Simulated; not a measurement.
Level of theory: DFT PBE, scalar-relativistic, plane waves, PAW. All cells share a 420 eV cutoff and Γ-centred k meshes spaced at most about 0.3 Å⁻¹ (about 0.25 or finer for metals, 2π included). No spin polarisation.

Temperature and zero-point effects are left out.

Compare these two cells of TaIr2PtAu3, each relaxed at this level.

A.

```
CELL_PARAMETERS angstrom
3.91925 0.00000 0.00000
0.00000 3.91925 0.00000
0.00000 0.00000 8.16302
ATOMIC_POSITIONS crystal
Ta 0.00000 0.00000 0.92644
Ir 0.50000 0.00000 0.12726
Ir 0.00000 0.50000 0.12726
Pt 0.50000 0.50000 0.37433
Au 0.00000 0.00000 0.39734
Au 0.50000 0.00000 0.66558
Au 0.00000 0.50000 0.66558
```

B.

```
CELL_PARAMETERS angstrom
3.60392 0.00000 0.00000
0.00000 3.60392 0.00000
0.00000 0.00000 9.58177
ATOMIC_POSITIONS crystal
Ta 0.50000 0.50000 0.54143
Ir 0.00000 0.00000 0.67075
Ir 0.00000 0.00000 0.94443
Pt 0.00000 0.00000 0.39677
Au 0.50000 0.00000 0.16678
Au 0.00000 0.50000 0.16678
Au 0.50000 0.50000 0.82937
```

**Question.** Which form is favoured at zero pressure, and by what margin per atom?

**Answer.** A is lower, by 223 meV/atom. A has space group P4mm (No. 99), 17.9 Å³/atom and no gap on its mesh; B has space group P4mm (No. 99), 17.8 Å³/atom and no gap. Counting all near atoms (those within 1.25 times the shortest distance at each site; a plus sign parts nearer from farther groups; a slash parts the counts of unlike sites), A has Ta 4+4, Ir 10, Pt 12, Au 10/12 and B has Ta 9, Ir 9/10, Pt 9, Au 8/9. Both come from invented guesses.

These runs have no spin–orbit coupling, which can matter for Au, Ir, Pt and Ta. Cells relaxed within their symmetry can be saddle points.
